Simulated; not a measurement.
**BaO2: element swaps in one structure**

Program: an electronic-structure code. Level of theory: DFT PBE, scalar-relativistic, plane waves, PAW. These are calculated values, not measurements.

## Step 1: The structure to begin with

Symmetry: I4/mmm, No. 139, tetragonal system. The conventional cell has a = 3.835 Å, b = 3.835 Å, c = 6.924 Å, α = 90.00°, β = 90.00°, γ = 90.00°. Around Ba (site symmetry 4/mmm) lie 10 O at 2.72 to 2.81 Å. Around O (site symmetry 4mm) lie 1 O at 1.49 Å.

As a file:

```
CELL_PARAMETERS angstrom
-1.91760 1.91760 3.46221
1.91760 -1.91760 3.46221
1.91760 1.91760 -3.46221
ATOMIC_POSITIONS crystal
Ba 0.00000 0.00000 0.00000
O 0.39228 0.39228 0.00000
O 0.60772 0.60772 0.00000
```

It goes back to a database entry, which need not be the stable form.

It is the result of an earlier relaxation at this level (volume 16.97 Å³/atom; gap on the mesh: 2.31 eV).

## Step 2: Ba → Sr: the starting cell

SrO2 starts from the relaxed positions of BaO2, with all lengths scaled by 0.962 from the atoms' radii.

## Step 3: A first look on a coarse mesh (SrO2)

Input file input.yaml:

```yaml
crystal:
  lattice:
    - [-1.844545489, 1.844545489, 3.330302913]
    - [1.844545489, -1.844545489, 3.330302913]
    - [1.844545489, 1.844545489, -3.330302913]
  atoms:
    - { symbol: Sr, position: [0.0, 0.0, 0.0] }
    - { symbol: O, position: [0.392281618, 0.392281618, 0.0] }
    - { symbol: O, position: [0.607718382, 0.607718382, 0.0] }
basis:
  ecutwfc: 420
kpoints:
  mp_grid: { grid: [8, 8, 8] }
hamiltonian:
  xc: pbe
scf:
  occupations: { method: gaussian, width: 0.1 }
output:
  forces: true
  stress: true
  eigenvalues: true
```

What time and memory should one allow on 1 thread of an x86-64 CPU, shared host?

About 1.6 s, with a peak of 0.38 GiB.
